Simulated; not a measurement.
# Relaxing ruthenium (dhcp)

These are results of DFT, r2SCAN, plane waves (500 eV) with PAW, scalar-relativistic, not measurements. The PAW files were generated under PBE, with cores re-solved for the functional.

k-point mesh 13×13×4, Fermi-Dirac smearing 0.05 eV, starting moments 1.00 ×4 μB. Cell and atoms relax.

Starting structure:

```
CELL_PARAMETERS angstrom
2.67630 0.00000 0.00000
-1.33815 2.31775 0.00000
0.00000 0.00000 8.74081
ATOMIC_POSITIONS crystal
Ru 0.00000 0.00000 0.00000
Ru 0.00000 0.00000 0.50000
Ru 0.33333 0.66667 0.25000
Ru 0.66667 0.33333 0.75000
```

Task: The pressure at the start is -0.3 GPa. By how much does the volume change?

Result: From 13.55 to 13.54 Å³ per atom, -0.1 %. The final cell has a = 2.691 Å, c = 8.636 Å (c/a = 3.209).

Task: How much energy does the relaxation gain?

Result: 4.2 meV per atom.

Path of the relaxation (the plane waves are chosen anew near the end, which can shift the energy a little):

| step | E − E(final) (meV/atom) | V (Å³/atom) | P (GPa) | max force (eV/Å) |
| --- | --- | --- | --- | --- |
| 0 | 4.24 | 13.555 | -0.25 | 0.000 |
| 1 | 2.47 | 13.528 | 0.60 | 0.000 |
| 2 | 0.01 | 13.553 | -0.19 | 0.000 |
| 3 | 0.00 | 13.544 | 0.03 | 0.000 |
| 4 | 0.00 | 13.544 | 0.03 | 0.000 |

Task: Which magnetic state does it end in?

Result: non-magnetic.

Timing: a run of the r2SCAN relaxation behind this (4 atoms in its input) took 2.3 min of wall time on 2 threads of Arm Neoverse V1, with a peak memory of 0.61 GiB. The command was `dft run input.yaml --threads 2 --pin off --max-ram 6144MiB --backend cpu --events-out ev --progress --plain --runs-dir out`. The host was shared, so the time is rough. The program was a development build.
